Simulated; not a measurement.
# Structure relaxation of Na3V

Theory: DFT PBE, scalar-relativistic, plane waves, PAW. Cutoff 420 eV, Γ-centred k mesh, Gaussian smearing, collinear spin, first started from parallel moments.

The start puts Na3V on the Li3N structure type (P6/mmm, No. 191), with V in place of N, Na in place of Li, at a guessed volume.

```
CELL_PARAMETERS angstrom
4.41287 0.00000 0.00000
-2.20643 3.82165 0.00000
0.00000 0.00000 4.65732
ATOMIC_POSITIONS crystal
Na 0.00000 0.00000 0.50000
Na 0.33333 0.66667 0.00000
Na 0.66667 0.33333 0.00000
V 0.00000 0.00000 0.00000
```

Cell and atoms relax at zero pressure; the relaxation can't lower the symmetry of the start. After a coarse first stage the cell is made exact in the group found at 0.06 Å.

Energies over the elements count from the elements' standard structures at the same level, with no empirical corrections.

Task: Which crystal results?

Result: It keeps P6/mmm (No. 191). The result has the Li3N structure. Conventional cell: a = 5.714 Å, c = 6.127 Å. Na on Wyckoff site b (1 atom of the primitive cell) is coordinated by 2 V at 3.06 Å; around Na on Wyckoff site c (2 atoms of the primitive cell) lie 3 Na at 3.30 Å and 3 V at 3.30 Å; V is coordinated by 2 Na at 3.06 Å and 6 Na at 3.30 Å.

```
Na V
1.0
     5.71366    0.00000    0.00000
    -2.85683    4.94817    0.00000
     0.00000    0.00000    6.12710
Na V
3 1
Direct
  0.00000 0.00000 0.50000
  0.33333 0.66667 0.00000
  0.66667 0.33333 0.00000
  0.00000 0.00000 0.00000
```

Task: What are its volume, energy, gap and moment?

Result: The volume per atom is 43.31 Å³, the density is 1.15 g/cm³ and the energy over the elements is 0.99 eV/atom. The gap on the 12×12×8 mesh is 0 eV (a metal) and the net moment per atom is 1.22 μB. The largest site moment is 3.42 μB.

The final run used a 12×12×8 mesh on its 4-atom cell and 0.10 eV smearing. The k mesh leaves about 4 meV/atom of noise in metals. A structure relaxed within its symmetry needn't be a true minimum.

Cost: 3 runs of about 3.9 core-minutes in all, on Intel Xeon Platinum 8488C (Sapphire Rapids) (shared hosts).